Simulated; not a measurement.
What a trial cell of Ca3Si relaxes into

All numbers below come from DFT PBE, scalar-relativistic, plane waves, PAW. Cutoff 420 eV, Γ-centred k mesh, Gaussian smearing, no spin polarisation in the final step.

Ca3Si was placed on the ReO3 structure type (Pm-3m, No. 221), with Si in place of Re, Ca in place of O, at a guessed volume.

```yaml
crystal:
  lattice:
    - [5.00973, 0.00000, 0.00000]
    - [0.00000, 5.00973, 0.00000]
    - [0.00000, 0.00000, 5.00973]
  atoms:
    - { symbol: Ca, position: [0.50000, 0.00000, 0.00000] }
    - { symbol: Ca, position: [0.00000, 0.50000, 0.00000] }
    - { symbol: Ca, position: [0.00000, 0.00000, 0.50000] }
    - { symbol: Si, position: [0.00000, 0.00000, 0.00000] }
```

Steps on the 4×4×4 mesh (4 atoms). 6 of 6 steps are shown, and the free energy counts from the last. Trial steps that were taken back and renewals of the plane-wave basis can be among the rows.

```csv
step,ΔF (meV/atom),V (Å³/atom),P (GPa)
1,680.4,31.43,18.66
2,269.1,36.26,9.47
3,62.3,41.55,3.59
4,9.3,45.61,0.80
5,5.6,47.20,-0.03
6,0.0,47.20,0.15
```

A final relaxation ran on a 8×8×8 mesh. The relaxed crystal, Pm-3m (No. 221):

Space group Pm-3m (No. 221). a = 5.749 Å, b = 5.749 Å, c = 5.749 Å, α = 90.00°, β = 90.00°, γ = 90.00°
```csv
atom,site,symmetry,x,y,z
Ca,3d,4/mm.m,0.5000,0.0000,0.0000
Si,1a,m-3m,0.0000,0.0000,0.0000
```

- Volume per atom: 47.49 Å³
- Density: 1.30 g/cm³
- Energy over the elements: -0.02 eV/atom
- Gap on the 8×8×8 mesh: 0 eV (a metal)

Formation energies are uncorrected and refer to the elements' standard structures at the same level.

The final run used a 8×8×8 mesh on its 4-atom cell and 0.10 eV smearing. For metals, differences of a few meV/atom aren't resolved.

Symmetry constrained the relaxation, so the result can be a saddle point.

Cost: 3 runs of about 0.48 core-minutes in all, on Intel Xeon 6975P-C (Granite Rapids) (shared hosts).